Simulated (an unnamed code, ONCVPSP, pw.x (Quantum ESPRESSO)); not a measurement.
## Ge (Z = 32): does the ONCV potential hold in the solid?

```
Element                 : Ge (Z = 32)
Generator               : ONCVPSP 4.0.1.1 (patched build)
Type                    : optimised norm-conserving Vanderbilt (ONCV)
Functional              : LDA (Perdew-Wang 92)
Relativity              : scalar-relativistic
Frozen core             : [Ar] 3d10
Valence charge          : 4
Reference configuration : 4s2 4p2
Partial waves           : 4s: rc 1.80 bohr, ncon 4, nbas 8, qcut 3.3 1/bohr, 1 projector; 4p: rc 1.95 bohr, ncon 4, nbas 7, qcut 3.5 1/bohr, 2 projectors, debl 1.7 Ha; d scattering state at 0.2 Ha: rc 2.15 bohr, ncon 3, nbas 7, qcut 3.8 1/bohr, 1 projector
Local potential         : polynomial inside 1.15 bohr (lpopt 1, dvloc0 0 Ha)
Core correction         : Teter function, fcfact 3, rcfact 1.5
```

Atomic tests: cutoffs needed: 26 Ha and 51 Ha (the cutoffs (Ha) at which the residual kinetic energy of the hardest occupied pseudo-wave falls to 1 and 0.1 mHa per electron); ghost test: no bound ghost flagged; GHOST(+) flagged for s at 2.35 eV; largest excitation error: -158 meV (all-electron minus pseudo) for 4s1 4p0, out of 4 test configurations.

Crystal test: diamond Ge in pw.x 7.5, no spin, 8³ k-points, Fermi–Dirac smearing 0.01 Ry, cutoffs 120/480 Ry. The reference is all-electron LAPW (unnamed code) with the same functional, mesh and smearing; V0 and B0 come from Birch–Murnaghan fits to the pressures at five volumes. Errors are pseudo minus all-electron; Δ is the rms difference of the E(V) curves that follow from these fits, minima aligned, over ±6 % about the mean V0. Mesh and smearing are coarse, so the numbers serve the comparison and aren't converged zero-temperature values; the lattice is a test structure that the element need not adopt.

```tsv
V (Å³/atom)	P all-electron (GPa)	P pseudo (GPa)
21.111	4.14	3.64
21.666	1.94	1.51
22.222	0.06	-0.35
22.778	-1.56	-1.96
23.333	-2.98	-3.37
```

All-electron: a0 = 5.625 Å (V0 = 22.24 Å³/atom), B0 = 69.8 GPa.

Pseudopotential: mean pressure error (GPa): -0.43; a0 (Å): 5.614; a0 error (%): -0.19; B0 error (%): +1.4; Δ (meV/atom): 2.0. The generator flags a localised state at positive energy (s at 2 eV).

Task: At the middle volume, how do free energy and pressure move when the wave cutoff is lowered (ecutrho kept at four times it)?

Result:

| cutoff (Ry) | shift of F (meV/atom) | shift of P (GPa) |
| --- | --- | --- |
| 54 | +45.9 | -0.51 |
| 72 | +28.8 | -0.19 |
| 96 | +8.1 | -0.39 |

Input at the middle volume:

```
&control
  calculation='scf', prefix='x', pseudo_dir='./', outdir='./tmp', tstress=.true., disk_io='none'
/
&system
  ibrav=0, nat=2, ntyp=1, ecutwfc=120, ecutrho=480, nbnd=11,
  occupations='smearing', smearing='fd', degauss=0.01
/
&electrons
  conv_thr=1e-09, mixing_beta=0.4, electron_maxstep=70
/
ATOMIC_SPECIES
Ge 1.0 Ge.UPF
CELL_PARAMETERS angstrom
  0.00000000 2.81143285 2.81143285
  2.81143285 0.00000000 2.81143285
  2.81143285 2.81143285 0.00000000
ATOMIC_POSITIONS crystal
Ge 0.0000 0.0000 0.0000
Ge 0.2500 0.2500 0.2500
K_POINTS automatic
8 8 8 0 0 0
```

```bash
pw.x < Ge.scf.in > Ge.scf.out
```

Lines of the output:

```
Message from routine setup:
     using ibrav=0 with symmetry is DISCOURAGED, use correct ibrav instead
     lattice parameter (alat)  =       7.5135  a.u.
     unit-cell volume          =     299.9230 (a.u.)^3
     number of electrons       =         8.00
     number of Kohn-Sham states=           11
     kinetic-energy cutoff     =     120.0000  Ry
     charge density cutoff     =     480.0000  Ry
     scf convergence threshold =      1.0E-09
     Exchange-correlation= SLA  PW   NOGX NOGC
     number of k points=    29  Fermi-Dirac smearing, width (Ry)=  0.0100
     iteration #  1     ecut=   120.00 Ry     beta= 0.40
     total energy              =     -18.55119817 Ry
     estimated scf accuracy    <       0.03540649 Ry
     iteration #  2     ecut=   120.00 Ry     beta= 0.40
     total energy              =     -18.54830008 Ry
     estimated scf accuracy    <       0.00973361 Ry
     iteration #  3     ecut=   120.00 Ry     beta= 0.40
     total energy              =     -18.54895356 Ry
     estimated scf accuracy    <       0.00010679 Ry
     iteration #  4     ecut=   120.00 Ry     beta= 0.40
     total energy              =     -18.54897160 Ry
     estimated scf accuracy    <       0.00000219 Ry
     iteration #  5     ecut=   120.00 Ry     beta= 0.40
     total energy              =     -18.54897181 Ry
     estimated scf accuracy    <       0.00000056 Ry
     iteration #  6     ecut=   120.00 Ry     beta= 0.40
     total energy              =     -18.54897183 Ry
     estimated scf accuracy    <       0.00000002 Ry
     iteration #  7     ecut=   120.00 Ry     beta= 0.40
     the Fermi energy is     5.6266 ev
!    total energy              =     -18.54897183 Ry
     estimated scf accuracy    <          2.4E-10 Ry
     smearing contrib. (-TS)   =      -0.00089953 Ry
     The total energy is F=E-TS. E is the sum of the following terms:
     one-electron contribution =       4.40905638 Ry
     hartree contribution      =       1.13961059 Ry
     xc contribution           =      -7.87400350 Ry
     ewald contribution        =     -16.22273576 Ry
     convergence has been achieved in   7 iterations
          total   stress  (Ry/bohr**3)                   (kbar)     P=       -3.45
     Message from routine punch:
     Nothing written, as per user request (disk_io='none')
```

The run at the middle volume (29 k-points, 7 iterations) took about 22 s on one core of a shared host (Intel(R) Xeon(R) 6975P-C, 192 threads, 378 GiB, load 75).
